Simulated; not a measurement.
Input

```yaml
crystal:
  lattice:
    - [2.30295078, 1.3296092527, 4.2337995454]
    - [-2.30295078, 1.3296092527, 4.2337995454]
    - [0.0, -2.6592185055, 4.2337995454]
  atoms:
    - { symbol: Bi, position: [0.2307775109, 0.2307775109, 0.2307775109] }
    - { symbol: Bi, position: [0.7692224891, 0.7692224891, 0.7692224891] }
hamiltonian:
  xc: rpbe
  pseudopotentials:
    kind: paw_fr
    paw:
      Bi: "pseudopotentials/Bi.paw"
basis:
  ecutwfc: 420
  fft_grid_basis: typed
kpoints:
  mp_grid: { grid: [8, 8, 8], shift: [0, 0, 0] }
magnetization:
  noncollinear: true
  spin_orbit: true
scf:
  occupations: { method: fermi_dirac, width: 0.1 }
```

Output

```
Engine: dft, x86_64-unknown-linux-gnu
Pseudopotentials: kind: paw_fr
Pseudopotential: Bi, paw_fr, valence charge 15, recommended cutoff 420 eV (normal) 
Functional definition: RPBE
  parameter kappa = 0.804
  parameter beta = 0.06672455060314922
  exchange = rpbe_x(kappa = kappa, mu = beta*pi^2/3)
  correlation = pbe_c(beta = beta)
non-collinear run that drives no moment, with spin-orbit: no starting moment large enough to seed its density (crystal.atoms[].spin), no starting occupations that ask for one, no magnetisation constraint and no magnetic field, so the semilocal B_xc is pinned to zero
Crystal: 2 atoms, lattice volume = 77.784 Å³
Basis set: ecut = 420 eV, 1551 PW (Γ)
Bands: 38, of which v1, the nominal top of the filled ones, is band 30 counted from 1 (29 counted from 0)
Symmetry: 12 space group operations + 12 with time reversal
Magnetic group: BNS 166.98 (UNI 1328), of the structure as read, at distance tolerance 4.3e-5 Å
k-points: 65 of 512
Projection manifold: j_resolved (fully-relativistic pseudo-atomic orbitals)
Non-local potential: Bi, projectors of the file, l = 0: 2, l = 1: 4, l = 2: 4, l = 3: 4
PAW form: soft (Blöchl's): semilocal exchange-correlation on the pseudo side does not see the compensation charge
PAW frozen core: Bi, regenerated for the run's functional, and the local potential with it (the file was generated under x = pbe(κ = 0.804, μ = 0.2195149727645171), c = pbe(β = 0.06672455060314922))
PAW one-centre angular grid: Bi, 590 points (default); XC on 64 Gauss nodes
Initial density: superposition of atomic densities (chi_scale 0.1, normalization cell)
Initial wavefunctions: pseudopotential atomic-orbital guess
Functional: x = rpbe, c = pbe(β = 0.06672455060314922)
SCF iter   1: F=—  HF=-24907.892134 eV  |F-HF|=—  |Δ(HF+E_count)|=         —  Δρ=9.69e-3  dr2=8.11e-2  dr2_m=0.00e0 (ungated)  ethr=3.10e-3  |M|=0.00e0 ∫|m|=0.00e0 μB  |m|>n=0.0e0 m-floor=0.0e0 τ_xc=0.0e0  β_m=0.30  ⟨swp⟩=9.5  Hψ=6762  notcnv=0
spin=Noncollinear: Kerker preconditioning applied to the charge; magnetization (m_x, m_y, m_z) channels mix plain (no charge-response kernel on spin).
SCF iter   2: F=—  HF=-24907.894798 eV  |F-HF|=—  |Δ(HF+E_count)|=   2.66e-3  Δρ=7.73e-3  dr2=5.60e-2  dr2_m=0.00e0 (ungated)  ethr=2.70e-4  |M|=0.00e0 ∫|m|=0.00e0 μB  |m|>n=0.0e0 m-floor=0.0e0 τ_xc=0.0e0  β_m=0.53  ⟨swp⟩=1.0  Hψ=1495  notcnv=0  defer=2
SCF iter   3: F=—  HF=-24907.897879 eV  |F-HF|=—  |Δ(HF+E_count)|=   3.08e-3  Δρ=2.03e-3  dr2=6.29e-3  dr2_m=0.00e0 (ungated)  ethr=1.87e-4  |M|=0.00e0 ∫|m|=0.00e0 μB  |m|>n=0.0e0 m-floor=0.0e0 τ_xc=0.0e0  β_m=0.66  ⟨swp⟩=1.1  Hψ=1217  notcnv=0  defer=2
SCF iter   4: F=—  HF=-24907.898250 eV  |F-HF|=—  |Δ(HF+E_count)|=   3.71e-4  Δρ=8.17e-4  dr2=8.98e-4  dr2_m=0.00e0 (ungated)  ethr=2.10e-5  |M|=0.00e0 ∫|m|=0.00e0 μB  |m|>n=0.0e0 m-floor=0.0e0 τ_xc=0.0e0  β_m=0.83  ⟨swp⟩=2.0  Hψ=1451  notcnv=0  defer=2
SCF iter   5: F=—  HF=-24907.899102 eV  |F-HF|=—  |Δ(HF+E_count)|=   8.51e-4  Δρ=3.11e-4  dr2=1.09e-4  dr2_m=0.00e0 (ungated)  ethr=2.99e-6  |M|=0.00e0 ∫|m|=0.00e0 μB  |m|>n=0.0e0 m-floor=0.0e0 τ_xc=0.0e0  β_m=0.92  ⟨swp⟩=3.0  Hψ=2401  notcnv=0  defer=2
SCF iter   6: F=—  HF=-24907.899330 eV  |F-HF|=—  |Δ(HF+E_count)|=   2.28e-4  Δρ=6.35e-5  dr2=4.30e-6  dr2_m=0.00e0 (ungated)  ethr=3.64e-7  |M|=0.00e0 ∫|m|=0.00e0 μB  |m|>n=0.0e0 m-floor=0.0e0 τ_xc=0.0e0  β_m=0.96  ⟨swp⟩=2.0  Hψ=1572  notcnv=0  defer=2
SCF iter   7: F=—  HF=-24907.899389 eV  |F-HF|=—  |Δ(HF+E_count)|=   5.91e-5  Δρ=2.61e-5  dr2=8.76e-7  dr2_m=0.00e0 (ungated)  ethr=1.43e-8  |M|=0.00e0 ∫|m|=0.00e0 μB  |m|>n=0.0e0 m-floor=0.0e0 τ_xc=0.0e0  β_m=0.98  ⟨swp⟩=2.0  Hψ=1577  notcnv=0  defer=12
SCF iter   8: F=—  HF=-24907.899391 eV  |F-HF|=—  |Δ(HF+E_count)|=   1.89e-6  Δρ=7.49e-6  dr2=1.03e-7  dr2_m=0.00e0 (ungated)  ethr=2.92e-9  |M|=0.00e0 ∫|m|=0.00e0 μB  |m|>n=0.0e0 m-floor=0.0e0 τ_xc=0.0e0  β_m=0.99  ⟨swp⟩=2.0  Hψ=1574  notcnv=0  defer=12
SCF iter   9: F=-24907.899391 eV  HF=-24907.899391 eV  |F-HF|=1.68e-8  |Δ(HF+E_count)|=   9.52e-8  Δρ=3.07e-6  dr2=1.35e-8  dr2_m=0.00e0 (ungated)  ethr=3.33e-10  |M|=0.00e0 ∫|m|=0.00e0 μB  |m|>n=0.0e0 m-floor=0.0e0 τ_xc=0.0e0  ⟨swp⟩=2.9  Hψ=2569  notcnv=0
SCF 1 converged in 9 iterations: F = -24907.899391 eV  dr2 = 1.35e-8
SCF converged after 9 iterations
Magnetization: |M| = 0.0000 μB,  M = (+0.0000, +0.0000, +0.0000) μB
Absolute magnetization: 0.0000 μB (∫|m|)
  site 0: m = (+0.0000, +0.0000, +0.0000) μB, |m| = 0.0000 μB  (R = 1.29 Å)
  site 1: m = (+0.0000, +0.0000, +0.0000) μB, |m| = 0.0000 μB  (R = 1.29 Å)
Free energy (F): -24907.899391 eV
Harris-Foulkes:  -24907.899391 eV  (|F-HF|=1.68e-8)
Internal energy: -24907.888183 eV  (E = F + TS)
E sigma→0 (E₀):  -24907.893787 eV
Entropy (-TS):   -0.011207 eV (-5.604 meV/atom)
Fermi energy:    8.528046 eV
--- Per-component energies (eV) ---
  E_band       = -248.269328
  E_kinetic    = 606.625301
  E_local      = -3286.007811  (includes V_loc(G=0)·N_el)
  E_nonlocal   = 1120.585786
  E_hartree    = 1086.279890
  E_xc         = -303.082540
  E_vxc        = -287.688604  (∫ρ·V_xc dr)
  E_paw        = -21442.935329  (= ΣΔE_a)
  E_vpaw       = -574.342224  (= ΣTr[D̂ρ^β])
  E_aug_tail   = -0.000717  (compensation charges beyond the density's cutoff)
  E_ewald      = -2689.460598
  E_core_change = 0.107836  (= ΣΔE_core)
  E_smearing   = -0.011207  (= −TS)
  E_closure    = -0.000000  (closes the sum)
  Σ components = -24907.899391   (vs F -24907.899391, Δ=0.00e0)
```

Timing: a run of the calculation behind this (2 atoms in its input) needed 4 s of wall time on 4 threads (processor not recorded). The program was a development build.
